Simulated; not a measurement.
Below is a relaxed structure of Al3Cu. The cell was found from a structure generator's guess, not taken from experiment.

All numbers below come from an electronic-structure code, DFT PBE, scalar-relativistic, plane waves, PAW. Cutoff 420 eV, Γ-centred mesh, Gaussian smearing, no spin polarisation.

```
CELL_PARAMETERS angstrom
2.74493 -3.89625 0.00000
2.74493 3.89625 0.00000
0.00000 0.00000 2.82675
ATOMIC_POSITIONS crystal
Al 0.00000 0.50000 0.00000
Al 0.50000 0.00000 0.00000
Al 0.50000 0.50000 0.50000
Cu 0.00000 0.00000 0.50000
```

Energies over the elements count from the elements' standard structures at the same level, with no fitted energy shifts.

(1) What space group does it have?

(2) What is its formation energy per atom?

(3) Is it a metal?

## Answers

(1) Cmmm (No. 65), with Al and Cu ordered on fcc sites. Conventional cell: a = 5.490 Å, b = 7.793 Å, c = 2.827 Å. Al on a site of symmetry 2/m has 8 Al at 2.74–2.83 Å and 4 Cu at 2.77 Å; Al on a site of symmetry mmm has 2 Cu at 2.74 Å and 10 Al at 2.77–2.83 Å; Cu has 10 Al at 2.74–2.77 Å and 2 Cu at 2.83 Å.

(2) −0.05 eV/atom. Whether it is stable depends on the other phases of the system, which aren't compared here.

(3) Yes, bands cross the Fermi level on the 10×10×16 mesh.

The last run used a 10×10×16 mesh (in the run's order of axes) for its 4-atom cell and Gaussian smearing of 0.10 eV. A later test with randomly moved atoms came back to the same energy, though modes that don't fit the test's cell weren't probed.

Wall times with 4 atoms in the input, where recorded: PBE single point, 1.8 s; PBE cell relaxation, 35 s. They ran on one thread of Arm Neoverse V2. Launch command: `dft run input.yaml --threads 1 --pin off --max-ram 3072MiB --backend cpu --events-out ev --progress --plain --runs-dir out`. This isn't a like-for-like benchmark. The hosts were shared with other jobs. The program was a development build.
